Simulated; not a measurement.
# KV: from a trial structure to a relaxed crystal

Theory: DFT PBE, scalar-relativistic, plane waves, PAW. Cutoff 420 eV, Γ-centred k mesh, Gaussian smearing, collinear spin, first started from parallel moments.

The start puts KV on the nickel arsenide structure type (P6_3/mmc, No. 194), with K in place of Ni, V in place of As, at a guessed volume.

```xyz
4
Lattice="4.1954 0.0000 0.0000 -2.0977 3.6333 0.0000 0.0000 0.0000 5.9934" Properties=species:S:1:pos:R:3 pbc="T T T"
K     0.0000    0.0000    0.0000
K     0.0000    0.0000    2.9967
V     0.0000    2.4222    1.4984
V     2.0977    1.2111    4.4951
```

Cell and atoms relax at zero pressure; the relaxation can't lower the symmetry of the start. After a coarse first stage the cell is made exact in the group found at 0.06 Å.

Energies over the elements count from the elements' standard structures at the same level, with no empirical corrections.

Problem. Describe the relaxed structure.

Solution. It keeps P6_3/mmc (No. 194), but not the shape of the type it started on. Conventional cell: a = 3.310 Å, c = 12.447 Å. K has 6 K at 3.31 Å and 6 V at 3.65 Å; V is coordinated by 6 V at 3.31 Å and 6 K at 3.65 Å.

```xyz
4
Lattice="3.3095 0.0000 0.0000 -1.6548 2.8661 0.0000 0.0000 0.0000 12.4472" Properties=species:S:1:pos:R:3 pbc="T T T"
K     0.0000    0.0000    0.0000
K     0.0000    0.0000    6.2236
V     0.0000    1.9108    3.1118
V     1.6548    0.9554    9.3354
```

Problem. What are its volume, energy, gap and moment?

Solution. The volume per atom is 29.52 Å³. The density is 2.53 g/cm³, the energy over the elements is 1.46 eV/atom and the gap on the 18×18×4 mesh is 0 eV (a metal). The net moment per atom is 1.89 μB. The largest site moment is 3.14 μB.

The final run used a 18×18×4 mesh on its 4-atom cell and 0.10 eV smearing. The k mesh leaves about 4 meV/atom of noise in metals. Symmetry constrained the relaxation, so the result can be a saddle point.

Cost: 3 runs of about 5.7 core-minutes in all, on Intel Xeon Platinum 8488C (Sapphire Rapids) (shared hosts).